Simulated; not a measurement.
BP in the zincblende structure, relaxed with r2SCAN, was run in a plane-wave code under altered settings. All numbers are computed, without spin polarisation but where a row says otherwise.

```
B P
1.0
     0.00000    2.26832    2.26832
     2.26832    0.00000    2.26832
     2.26832    2.26832    0.00000
B P
1 1
Direct
  0.00000 0.00000 0.00000
  0.25000 0.25000 0.25000
```

The base run's other keys:
```yaml
kpoints:
  mp_grid: { grid: [4, 4, 4] }
hamiltonian:
  xc: hse06
scf:
  occupations: { method: fixed }
  n_extra_bands: 4
```

It takes 9 iterations with 459 plane waves at 420 eV and 8 k points, and leaves a mean stress of -0.35 GPa. The gap over this mesh is 2.095 eV.

Outcomes, with energy and stress as changes against the base:
```
                                  setting    outcome  ΔF (meV/atom)  Δ mean stress (GPa)  gap on the mesh (eV)  iterations
    PBE hybrid, exx coeff 1.0, unscreened  converged              –                 -7.3                 7.712          15
PBE hybrid, exx coeff 0.15, omega 0.1 1/Å  converged              –                 +0.9                 1.970           9
 PBE hybrid, exx coeff 0.5, omega 0.1 1/Å  converged              –                 -2.9                 3.591          11
 PBE hybrid, exx coeff 1.0, omega 0.3 1/Å  converged              –                 -6.2                 3.886          14
                  scf.n_extra_bands: 5000    refused              –                    –                     –           –
```
A dash marks a value that wasn't obtained or can't be compared. Stress is positive in compression.

- PBE hybrid, exx coeff 1.0, unscreened. That is 100 % exact exchange, at all ranges, against HSE06's 25 % screened at 0.208 1/Å. The mean stress moves by -7.3 GPa and the gap on the mesh by +5.617 eV (to 7.712). Totals of different functionals aren't comparable.
- PBE hybrid, exx coeff 0.15, omega 0.1 1/Å. That is 15 % exact exchange, screened with ω = 0.1 1/Å, against HSE06's 25 % screened at 0.208 1/Å. The mean stress moves by +0.9 GPa and the gap on the mesh by -0.125 eV (to 1.970). Totals of different functionals aren't comparable. The program warns that on this mesh the truncation of the exchange isn't bounded, so part of the change can be an error of the mesh.
- PBE hybrid, exx coeff 0.5, omega 0.1 1/Å. That is 50 % exact exchange, screened with ω = 0.1 1/Å, against HSE06's 25 % screened at 0.208 1/Å. The mean stress moves by -2.9 GPa and the gap on the mesh by +1.496 eV (to 3.591). Totals of different functionals aren't comparable. The program warns that on this mesh the truncation of the exchange isn't bounded, so part of the change can be an error of the mesh.
- PBE hybrid, exx coeff 1.0, omega 0.3 1/Å. That is 100 % exact exchange, screened with ω = 0.3 1/Å, against HSE06's 25 % screened at 0.208 1/Å. The mean stress moves by -6.2 GPa and the gap on the mesh by +1.792 eV (to 3.886). Totals of different functionals aren't comparable.
- scf.n_extra_bands: 5000. The input is refused before any iteration. Error: inconsistent input (scf.n_extra_bands, basis.ecutwfc, kpoints): n_bands = 5004 exceeds the smallest per-k basis n_pw = 443 (k-point 5, counted from 0 among those solved) — raise basis.ecutwfc or lower scf.n_extra_bands

The program warns that its thresholds are loose for a hybrid's stress.

The meshes of the hybrids are coarse, so their gaps aren't converged to the digits shown.

Run times: 5 of the runs behind this (inputs of 2 atoms) took 7.8 to 12 s of wall time each (median 10 s), on 4 threads (processor not recorded). For example: HSE06 single point, 7.8 s. Launch command: `dft run input.yaml --threads 4 --pin off --max-ram 3686MiB --backend cpu --events-out ev --progress --plain --runs-dir out`. The program was a development build.
